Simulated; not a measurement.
## Na₃Li: rattling a relaxed structure

These are results of DFT PBE, scalar-relativistic, plane waves, PAW, not measurements. Plane waves to 420 eV, a k mesh through Γ of 6×6×6 on the computed 8-atom cell and Gaussian smearing (0.10 eV); no spin polarisation.

The cell below (8 atoms, Pm-3n (No. 223)) is relaxed within its symmetry. It is a trial structure, and others of Na₃Li can lie lower.

```yaml
crystal:
  lattice:
    - [6.41685, 0.00000, 0.00000]
    - [0.00000, 6.41685, 0.00000]
    - [0.00000, 0.00000, 6.41685]
  atoms:
    - { symbol: Na, position: [0.00000, 0.50000, 0.25000] }
    - { symbol: Na, position: [0.00000, 0.50000, 0.75000] }
    - { symbol: Na, position: [0.25000, 0.00000, 0.50000] }
    - { symbol: Na, position: [0.75000, 0.00000, 0.50000] }
    - { symbol: Na, position: [0.50000, 0.75000, 0.00000] }
    - { symbol: Na, position: [0.50000, 0.25000, 0.00000] }
    - { symbol: Li, position: [0.00000, 0.00000, 0.00000] }
    - { symbol: Li, position: [0.50000, 0.50000, 0.50000] }
```

For the test it was strained at random by about 1.5 %, the atoms were moved at random (σ = 0.10 Å), and all was relaxed without symmetry on a coarse k mesh with 0.1 eV smearing.

The k mesh leaves about 4 meV/atom of noise in metals.

**Question.** What happens?

**Answer.** It returns to Pm-3n (No. 223), within 1 meV/atom of the start's energy. So it is a local minimum, stable against the distortions that fit this cell and this draw; softer or longer ones aren't excluded.

Cost: 3 runs of about 0.85 core-minutes in all, on AMD EPYC 9B45 (Zen 5) (shared hosts).